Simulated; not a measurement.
Theory: DFT PBE, scalar-relativistic, plane waves, PAW. Settings: cutoff 420 eV, Γ-centred meshes spaced at most about 0.3 Å⁻¹, and about 0.25 Å⁻¹ or finer for metals (2π included), Gaussian smearing. No spin polarisation.

Each guess is relaxed in cell and atoms at zero pressure, on a coarse mesh first where it starts far from rest and then on a converged one. The steps can't lower the symmetry of the start, but it can rise. Energies are static (0 K, no zero-point motion).

Two unrelaxed guesses for CuSn3:

A.

```cif
data_structure
_symmetry_space_group_name_H-M 'P4/mmm'
_symmetry_Int_Tables_number 123
_cell_length_a 4.6598
_cell_length_b 4.6598
_cell_length_c 4.4667
_cell_angle_alpha 90.000
_cell_angle_beta 90.000
_cell_angle_gamma 90.000
_cell_volume 96.99
loop_
_atom_site_label
_atom_site_type_symbol
_atom_site_symmetry_multiplicity
_atom_site_Wyckoff_symbol
_atom_site_fract_x
_atom_site_fract_y
_atom_site_fract_z
_atom_site_occupancy
Cu1 Cu 1 d 0.50000 0.50000 0.50000 1
Sn1 Sn 2 f 0.50000 0.00000 0.00000 1
Sn2 Sn 1 b 0.00000 0.00000 0.50000 1
```

B.

```cif
data_structure
_symmetry_space_group_name_H-M 'P4/mmm'
_symmetry_Int_Tables_number 123
_cell_length_a 4.3663
_cell_length_b 4.3663
_cell_length_c 5.0876
_cell_angle_alpha 90.000
_cell_angle_beta 90.000
_cell_angle_gamma 90.000
_cell_volume 96.99
loop_
_atom_site_label
_atom_site_type_symbol
_atom_site_symmetry_multiplicity
_atom_site_Wyckoff_symbol
_atom_site_fract_x
_atom_site_fract_y
_atom_site_fract_z
_atom_site_occupancy
Cu1 Cu 1 b 0.00000 0.00000 0.50000 1
Sn1 Sn 2 f 0.00000 0.50000 0.00000 1
Sn2 Sn 1 d 0.50000 0.50000 0.50000 1
```

Problem. Do they relax into the same structure? If not, which is lower?

Solution. Yes. Both fall into one structure. A: P4/mmm at 24.2 Å³/atom → P4/mmm at 23.9 Å³/atom; B: P4/mmm at 24.2 Å³/atom → P4/mmm at 23.9 Å³/atom. Conventional cell: a = 4.459 Å, c = 4.812 Å. Cu is surrounded by 12 Sn at 3.15–3.28 Å; around Sn on a site of symmetry mmm lie 8 Sn at 3.15–3.28 Å and 4 Cu at 3.28 Å; Sn on a site of symmetry 4/mmm has 4 Cu at 3.15 Å and 8 Sn at 3.28 Å.

```cif
data_structure
_symmetry_space_group_name_H-M 'P4/mmm'
_symmetry_Int_Tables_number 123
_cell_length_a 4.4594
_cell_length_b 4.4594
_cell_length_c 4.8115
_cell_angle_alpha 90.000
_cell_angle_beta 90.000
_cell_angle_gamma 90.000
_cell_volume 95.68
loop_
_atom_site_label
_atom_site_type_symbol
_atom_site_symmetry_multiplicity
_atom_site_Wyckoff_symbol
_atom_site_fract_x
_atom_site_fract_y
_atom_site_fract_z
_atom_site_occupancy
Cu1 Cu 1 b 0.00000 0.00000 0.50000 1
Sn1 Sn 2 f 0.00000 0.50000 0.00000 1
Sn2 Sn 1 d 0.50000 0.50000 0.50000 1
```

Ends held by symmetry can be saddle points. This end isn't the lowest form computed: that has space group P4/mmm (No. 123) and lies 122 meV/atom below it. Even the lowest of the cells shown lies +0.23 eV/atom against the elements. Some structure types and database cells were kept out of the candidates from the start, so a known form may be missing.
